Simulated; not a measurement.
**PRu: projected DOS by orbital**

```xyz
4
Lattice="3.6657 0.0000 0.0000 -1.8329 3.1746 0.0000 0.0000 0.0000 6.1190" Properties=species:S:1:pos:R:3 pbc="T T T"
Ru    0.0000    2.1164    0.0114
Ru    1.8329    1.0582    3.0709
P     0.0000    2.1164    2.2893
P     1.8329    1.0582    5.3488
```

Atoms are numbered in the order listed.

The cell was built from the wurtzite type and relaxed in the same program, and has space group P6_3mc; it needn't be a known or the stable phase.

The calculation used DFT, PBE, all-electron LAPW, scalar-relativistic.

Sampling and basis: a Γ-centred 11×11×6 k mesh, Fermi–Dirac smearing of 0.03 eV, basis error target 1 meV/atom, no spin polarisation.

States per eV for one atom of each kind, in 0.4 eV bins named by their centres, from the Fermi level, projected on a minimal set of Löwdin-orthogonalised atomic shells; orbitals are real harmonics on the Cartesian axes, equal curves share a column, and empty bins are left out, as is all above 7.3 eV, near the top of the computed bands.

Ru1 4d:

```
# E all dz2 dxz=dyz dx2-y2=dxy
-11.5 0.01 0.00 0.00 0.00
-11.1 0.05 0.02 0.01 0.01
-10.7 0.23 0.07 0.03 0.05
-10.3 0.37 0.12 0.05 0.08
-5.5 0.01 0.00 0.00 0.00
-5.1 1.23 0.24 0.26 0.23
-4.7 0.66 0.13 0.13 0.14
-4.3 1.32 0.35 0.21 0.27
-3.9 2.18 0.56 0.37 0.44
-3.5 1.24 0.42 0.16 0.26
-3.1 0.58 0.15 0.10 0.12
-2.3 0.94 0.15 0.21 0.19
-1.9 1.99 0.31 0.45 0.39
-1.5 2.17 0.21 0.55 0.43
-1.1 3.09 0.20 0.85 0.60
-0.7 1.01 0.08 0.24 0.22
-0.3 1.23 0.24 0.27 0.22
0.1 0.59 0.12 0.12 0.11
0.5 0.39 0.13 0.07 0.06
0.9 0.77 0.28 0.16 0.09
1.3 0.59 0.18 0.09 0.12
1.7 0.57 0.15 0.08 0.13
2.1 0.42 0.10 0.06 0.10
2.5 0.63 0.15 0.09 0.15
2.9 0.59 0.15 0.10 0.13
3.3 0.48 0.12 0.08 0.10
3.7 0.30 0.07 0.05 0.06
4.1 0.21 0.05 0.03 0.04
4.5 0.15 0.03 0.02 0.03
4.9 0.08 0.01 0.01 0.02
5.3 0.04 0.00 0.01 0.01
5.7 0.03 0.00 0.00 0.01
6.1 0.01 0.00 0.00 0.00
6.5 0.04 0.01 0.01 0.01
6.9 0.04 0.01 0.01 0.01
```

P3 3p:

```
# E all pz px=py
-11.5 0.01 0.00 0.00
-11.1 0.02 0.01 0.01
-10.7 0.02 0.01 0.01
-10.3 0.01 0.00 0.00
-5.5 0.02 0.01 0.01
-5.1 1.67 0.61 0.53
-4.7 0.91 0.34 0.29
-4.3 1.00 0.31 0.35
-3.9 1.92 0.68 0.62
-3.5 0.99 0.32 0.33
-3.1 0.56 0.08 0.24
-2.3 0.03 0.02 0.01
-1.9 0.09 0.05 0.02
-1.5 0.13 0.07 0.03
-1.1 0.18 0.07 0.06
-0.7 0.08 0.02 0.03
-0.3 0.34 0.07 0.13
0.1 0.28 0.07 0.11
0.5 0.18 0.05 0.06
0.9 0.36 0.12 0.12
1.3 0.44 0.14 0.15
1.7 0.48 0.16 0.16
2.1 0.40 0.13 0.13
2.5 0.69 0.29 0.20
2.9 0.71 0.28 0.22
3.3 0.64 0.21 0.22
3.7 0.42 0.13 0.14
4.1 0.30 0.09 0.11
4.5 0.22 0.06 0.08
4.9 0.13 0.03 0.05
5.3 0.07 0.00 0.03
5.7 0.05 0.00 0.02
6.1 0.04 0.01 0.01
6.5 0.08 0.03 0.03
6.9 0.06 0.03 0.02
```

Ru1 5s:

```
# E all
-11.9 0.05
-11.5 0.13
-11.1 0.18
-10.7 0.23
-10.3 0.07
-5.1 0.22
-4.7 0.09
-4.3 0.04
-3.9 0.05
-3.5 0.05
-3.1 0.02
-2.3 0.01
-1.9 0.03
-1.5 0.05
-1.1 0.10
-0.7 0.04
-0.3 0.05
0.1 0.03
0.5 0.01
0.9 0.01
1.3 0.01
3.3 0.01
3.7 0.01
4.1 0.01
4.5 0.01
4.9 0.01
5.7 0.01
6.1 0.10
6.5 0.31
6.9 0.25
```

P3 3s:

```
# E all
-11.9 0.05
-11.5 0.21
-11.1 0.45
-10.7 1.23
-10.3 1.59
-5.1 0.03
-4.7 0.01
-3.9 0.01
-1.9 0.01
-1.5 0.02
-1.1 0.02
-0.7 0.02
-0.3 0.07
0.1 0.05
0.5 0.05
0.9 0.11
1.3 0.07
1.7 0.07
2.1 0.05
2.5 0.05
2.9 0.04
3.3 0.04
3.7 0.03
4.1 0.02
4.5 0.02
4.9 0.01
5.7 0.01
6.1 0.04
6.5 0.11
6.9 0.08
```

Timing: the run behind this (4 atoms in its input) took 3 min of wall time on one thread (processor not recorded). The program was a development build.
